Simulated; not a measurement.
Formation energy of ZrN (WC-type structure)

The computed numbers are results of PBEsol, scalar-relativistic (no spin polarisation) in a plane-wave PAW code at 420 eV, Γ-centred 12×12×10 mesh, 0.05 eV Gaussian smearing. The datasets are the program's generated set soft_2.

This is a trial structure; measured cells of the compound in the Crystallography Open Database are in space group Fm-3m (rock salt).

Symmetry: P-6m2, No. 187, hexagonal system. The conventional cell has a = 3.104 Å, b = 3.104 Å, c = 2.892 Å, α = 90.00°, β = 90.00°, γ = 120.00°. Zr (site symmetry -6m2) is surrounded by 6 N at 2.30 Å. N (site symmetry -6m2) is surrounded by 6 Zr at 2.30 Å. (Neighbours are counted to 15 % beyond the shortest distance.)

The elements were computed in their standard states (gases as isolated molecules) with the same datasets, cutoff and functional. Total energies depend on the potentials used, so only differences within one code and one set of settings carry meaning.

Energy of the relaxed cell (2 atoms, smearing extrapolated to zero): -4510.176 eV. Elements, in eV/atom: Zr -4128.636, N -378.472.

Problem. What is the formation energy?

Solution. [-4510.176 − (1 × -4128.636 + 1 × -378.472)] / 2 = -1.53 eV/atom, or -148 kJ per mole of atoms.

The value is for 0 K, without zero-point energy and without any correction for the binding of gas molecules. The functional's error in the binding of N₂ enters directly. A negative value shows stability against the elements alone, not against other compounds or structures.

The calculation's cell holds 17 valence electrons, an odd number. Without magnetic order each band takes two, so one stays part-filled and the crystal must be a metal. (Only strong correlation, outside this picture, could make a Mott insulator of it.) A formal count (Zr⁴⁺, N³⁻) leaves 1 electron a formula unit beyond the anions' closed shells. It goes into the bands above the anion p states, which fits the metal found.

Spin polarisation wasn't tried.

The PBEsol single point behind this (2 atoms in its input) took 8.1 s of wall time on 4 threads (processor not recorded). The program was a development build.
